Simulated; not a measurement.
# Trial structures of Sr3NbO2: starts and ends

Computed with an electronic-structure code, DFT PBE, scalar-relativistic, plane waves, PAW. All cells share a 420 eV cutoff and Γ-centred k meshes spaced at most about 0.3 Å⁻¹ (about 0.25 or finer for metals, 2π included). Collinear spin in cells that started with moments and kept them past the coarse steps, no spin elsewhere.

Each guess was relaxed in cell and atoms at zero pressure, within the symmetry of its start. These are static total energies at zero pressure. Coordination counts O atoms around Nb and Sr (those within 1.25 times the shortest such distance or 1.15 times the sum of covalent radii, 1.27 where that leaves under three; a plus sign parts nearer from farther groups; the shortest distance is added where it exceeds 1.18 times the sum of covalent radii; a slash parts the counts of unlike sites).

```tsv
guess	made from	start group	V start (Å³/atom)	end group	V end (Å³/atom)	coordination at the end	gap on mesh (eV)	largest moment (μB)	E over the lowest end (meV/atom)
1	ErGa2Cu3 type	Cmmm	19.0	?	?	?	?	?	?
2	random cell	P6/mmm	25.0	P6/mmm	22.6	Sr 4, Nb 6 from 4.0 Å	0	2.4	0
3	Mg3HgAu2 type	P4/mmm	19.6	P4/mmm	19.5	Sr 4/8, Nb 2+8 from 4.4 Å	0	-	5
4	Li2CeO3 type	Cmmm	19.5	Cmmm	30.0	Sr 1/4, Nb 8+4 from 4.4 Å	0	3.0	546
```

Guess 1 as it starts:

```
CELL_PARAMETERS angstrom
2.78187 -4.68072 0.00000
2.78187 4.68072 0.00000
0.00000 0.00000 4.38891
ATOMIC_POSITIONS crystal
Sr 0.16240 0.83760 0.00000
Sr 0.83760 0.16240 0.00000
Sr 0.00000 0.00000 0.50000
Nb 0.50000 0.50000 0.00000
O 0.00000 0.50000 0.50000
O 0.50000 0.00000 0.50000
```

Problem. Predict the end of this guess and its energy over the lowest end.

Solution. It ends in space group Cmmm (No. 65), with a = 6.568 Å, b = 15.885 Å, c = 3.458 Å, 30.1 Å³/atom and no gap, with moments up to 2.7 μB. It lies 0.35 eV/atom over the lowest end, above guess 3 and below guess 4. Counting O atoms around Nb and Sr, this end has Sr 4/4 from 4.3 Å, Nb 8 from 4.6 Å and the lowest (guess 2) has Sr 4, Nb 6 from 4.0 Å.

```cif
data_structure
_symmetry_space_group_name_H-M 'P 1'
_symmetry_Int_Tables_number 1
_cell_length_a 8.5945
_cell_length_b 8.5945
_cell_length_c 3.4577
_cell_angle_alpha 90.000
_cell_angle_beta 90.000
_cell_angle_gamma 135.070
_cell_volume 180.38
loop_
_atom_site_label
_atom_site_type_symbol
_atom_site_fract_x
_atom_site_fract_y
_atom_site_fract_z
_atom_site_occupancy
Sr1 Sr 0.28212 0.71788 0.00000 1
Sr2 Sr 0.71788 0.28212 0.00000 1
Sr3 Sr 0.00000 0.00000 0.50000 1
Nb1 Nb 0.50000 0.50000 0.00000 1
O1 O 0.00000 0.50000 0.50000 1
O2 O 0.50000 0.00000 0.50000 1
```

The zero of energy is the elements' standard structures at the same level (O₂ as a molecule); no fitted shifts are applied.

Problem. Is the lowest end bound against the elements?

Solution. Yes: its formation energy is −1.14 eV/atom. A negative formation energy is needed for stability but isn't enough: competing phases decide.

For metals, differences of a few meV/atom aren't resolved. In P4/mmm an odd number of electrons in the primitive cell allows no gap without spin; a larger cell or a magnetic state could open one. A magnetic state wasn't ruled out in cells without spin, among them P4/mmm. The magnetic state reached may not be the lowest. Cells relaxed within their symmetry can be saddle points. A lower structure may well exist outside this small set. Some types were kept out of the candidates beforehand, so the set may lack a known form.

Timing: 4 of the runs behind this (PBE cell relaxation; inputs of 6 atoms) needed 2.8 to 19 min of wall time each, on one thread of Intel Xeon at 2.5 GHz (Skylake/Cascade Lake). Launch command: `dft run input.yaml --threads 1 --pin off --max-ram 2560MiB --backend cpu --events-out ev --progress --plain --runs-dir out`. The hosts were shared, so the times are rough. The program was a development build.
